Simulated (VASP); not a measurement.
# Cu: spin susceptibility from a Zeeman field

Cu, Fm-3m (no. 225), 1 atom in the cell. LDA, Zeeman field on the spins; PAW potentials Cu (LDA set).

BEXT (eV): 0.005.

## Input

INCAR.step1:
```
PREC = Accurate
ENCUT = 600
EDIFF = 1E-8
NELM = 200
ALGO = Normal
ISMEAR = -5
SIGMA = 0.1
LREAL = False
LASPH = True
LMAXMIX = 4
LORBIT = 11
LWAVE = False
LCHARG = True
GGA = CA
VOSKOWN = 1
ISPIN = 2
MAGMOM = 1*0
NBANDS = 12
```

INCAR.step2, as INCAR.step1 but for:
```
- LCHARG = True
+ LCHARG = False
+ BEXT = -0.005
+ ICHARG = 11
```

INCAR.step3, as INCAR.step2 but for:
```
- BEXT = -0.005
+ BEXT = 0.005
```

INCAR.step4, as INCAR.step3 but for:
```
- BEXT = 0.005
- ICHARG = 11
+ BEXT = -0.005
+ ICHARG = 1
```

INCAR.step5, as INCAR.step4 but for:
```
- BEXT = -0.005
+ BEXT = 0.005
```

KPOINTS:
```
Automatic mesh
0
Gamma
  41 41 41
  0 0 0
```

POSCAR:
```
Cu
1.0
    0.0000000000      1.8075000000      1.8075000000
    1.8075000000      0.0000000000      1.8075000000
    1.8075000000      1.8075000000      0.0000000000
Cu
1
Direct
    0.0000000000      0.0000000000      0.0000000000
```

Commands (each step's output is kept before the next begins):
```
cat potpaw_LDA.64/Cu/POTCAR > POTCAR
cp INCAR.step1 INCAR
mpirun -np 4 vasp_std > vasp.out
cp INCAR.step2 INCAR
mpirun -np 4 vasp_std > vasp.out
cp INCAR.step3 INCAR
mpirun -np 4 vasp_std > vasp.out
cp INCAR.step4 INCAR
mpirun -np 4 vasp_std > vasp.out
cp INCAR.step5 INCAR
mpirun -np 4 vasp_std > vasp.out
```

## Result

- Spin response (muB per atom per eV): 0.33
- Stoner enhancement: 1.12
- Spin susceptibility (1e-6 emu per mole of atoms): 11

Spin moment in the field:

| BEXT (eV) | Density fixed (muB) | Density relaxed (muB) |
|---|---|---|
| -0.005 | 0.0015 | 0.0017 |
| 0.005 | -0.0015 | -0.0017 |

BEXT raises the spin-up levels and lowers the spin-down ones by its value.

VASP 6.6.1 took 268 s on 4 cores (Intel Xeon 6975P-C (Granite Rapids)), a shared host.
